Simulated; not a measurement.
Elements on the sites of an ideal hcp lattice, at a guessed lattice constant:

```yaml
crystal:
  lattice:
    - [4.21616, -2.43420, -4.49724]
    - [4.21616, -2.43420, 4.49724]
    - [-1.40539, -7.30260, 0.00000]
  atoms:
    - { symbol: Si, position: [0.04167, 0.29167, 0.00000] }
    - { symbol: Si, position: [0.35833, 0.10833, 0.40000] }
    - { symbol: Si, position: [0.15833, 0.90833, 0.20000] }
    - { symbol: Si, position: [0.95833, 0.70833, 0.00000] }
    - { symbol: Si, position: [0.65833, 0.40833, 0.20000] }
    - { symbol: Ti, position: [0.75833, 0.50833, 0.80000] }
    - { symbol: Zn, position: [0.14167, 0.39167, 0.60000] }
    - { symbol: Zn, position: [0.94167, 0.19167, 0.40000] }
    - { symbol: Zn, position: [0.64167, 0.89167, 0.60000] }
    - { symbol: Zn, position: [0.44167, 0.69167, 0.40000] }
    - { symbol: Zn, position: [0.24167, 0.49167, 0.20000] }
    - { symbol: Zn, position: [0.84167, 0.09167, 0.80000] }
    - { symbol: Zn, position: [0.74167, 0.99167, 0.20000] }
    - { symbol: Zn, position: [0.54167, 0.79167, 0.00000] }
    - { symbol: Zn, position: [0.34167, 0.59167, 0.80000] }
    - { symbol: Zn, position: [0.05833, 0.80833, 0.60000] }
    - { symbol: Zn, position: [0.85833, 0.60833, 0.40000] }
    - { symbol: Zn, position: [0.55833, 0.30833, 0.60000] }
    - { symbol: Zn, position: [0.45833, 0.20833, 0.00000] }
    - { symbol: Zn, position: [0.25833, 0.00833, 0.80000] }
```

Cell and atoms were relaxed without symmetry on coarser meshes and computed once more. Method: DFT PBE, scalar-relativistic, plane waves, PAW.

Cutoff 420 eV; k points 5×5×5 on the computed 20-atom cell (Γ-centred); Gaussian smearing, width 0.10 eV; no spin polarisation.

The relaxation ran on 2×2×2 (shifted) and then 4×3×3 k points with a smearing of 0.1 eV, from sites shaken by 0.02 Å.

Q: What does the relaxation give?

A: A volume of 16.29 Å³/atom and no gap on the mesh. It lies 0.10 eV/atom above the elements' standard states (static lattices, no corrections for gases). The atoms leave their sites by 0.73 Å (root mean square) and 1.47 Å at most, and the cell stretches by up to 14.1 % at fixed volume, so the lattice hasn't survived.

```
Si Ti Zn
1.0
     4.33423   -1.99172   -4.43908
     4.31577   -1.95383    4.38889
    -2.31452   -7.47594    0.01299
Si Ti Zn
5 1 14
Direct
  0.10338 0.29823 0.97811
  0.23528 0.96337 0.32371
  0.15442 0.91875 0.04327
  0.84198 0.75046 0.10665
  0.78916 0.38009 0.15640
  0.80601 0.54881 0.82779
  0.14202 0.39622 0.61314
  0.90815 0.17184 0.42623
  0.66527 0.89561 0.60279
  0.42443 0.65125 0.45311
  0.30923 0.34711 0.29364
  0.87934 0.10479 0.79235
  0.61477 0.01081 0.26943
  0.54879 0.88506 0.94693
  0.32402 0.62327 0.82644
  0.05656 0.79967 0.59747
  0.82967 0.58105 0.43012
  0.56373 0.31585 0.63386
  0.50634 0.29481 0.97707
  0.30089 0.03317 0.71217
```

The final mesh leaves forces up to 0.11 eV/Å and stresses up to 0.4 GPa: the relaxation ran on a coarser mesh, so the cell's shape, its bonds and its energy belong partly to that mesh.

Spin polarisation was left out, and a magnetic state may lie lower.

Cost: 2 runs of about 9.2 core-minutes in all (earlier runs that led there not counted), on Intel Xeon 6975P-C (Granite Rapids) (shared hosts).